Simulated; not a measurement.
**Structure optimisation: nickel, simple cubic**

The calculation used DFT, r2SCAN, plane waves (500 eV) with PAW, scalar-relativistic. The PAW files were generated under PBE, with cores re-solved for the functional.

k-point mesh 14×14×14, Fermi-Dirac smearing 0.1 eV, no spin polarisation. Cell and atoms relax.

Starting structure:

```yaml
crystal:
  lattice:
    - [2.2775907947, 0.0, 0.0]
    - [0.0, 2.2775907947, 0.0]
    - [0.0, 0.0, 2.2775907947]
  atoms:
    - { symbol: Ni, position: [0.0, 0.0, 0.0] }
hamiltonian:
  xc: r2scan
  pseudopotentials:
    kind: paw
    paw:
      Ni: "pseudopotentials/Ni.paw"
basis:
  ecutwfc: 500
  fft_grid_basis: typed
kpoints:
  mp_grid: { grid: [14, 14, 14], shift: [0, 0, 0] }
magnetization:
  spin_polarized: false
scf:
  occupations: { method: fermi_dirac, width: 0.1 }
relax:
  max_steps: 60
  f_tol: 0.01
  cell: {}
```

Q: What cell does the relaxation end in?

A: Pm-3m with a = 2.292 Å; 12.04 Å³ per atom against 11.81 at the start (1.9 %).

Q: How much energy does the relaxation gain?

A: 2.3 meV per atom.

Spin polarisation is off here; a magnetic state may lie lower.

The r2SCAN relaxation behind this took 23 s on one thread of Intel Xeon Platinum 8259CL (Skylake/Cascade Lake). Launch command: `dft run input.yaml --threads 1 --pin off --max-ram 3584MiB --backend cpu --events-out ev --progress --plain --runs-dir out`. The host was shared with other jobs. The program was a development build.
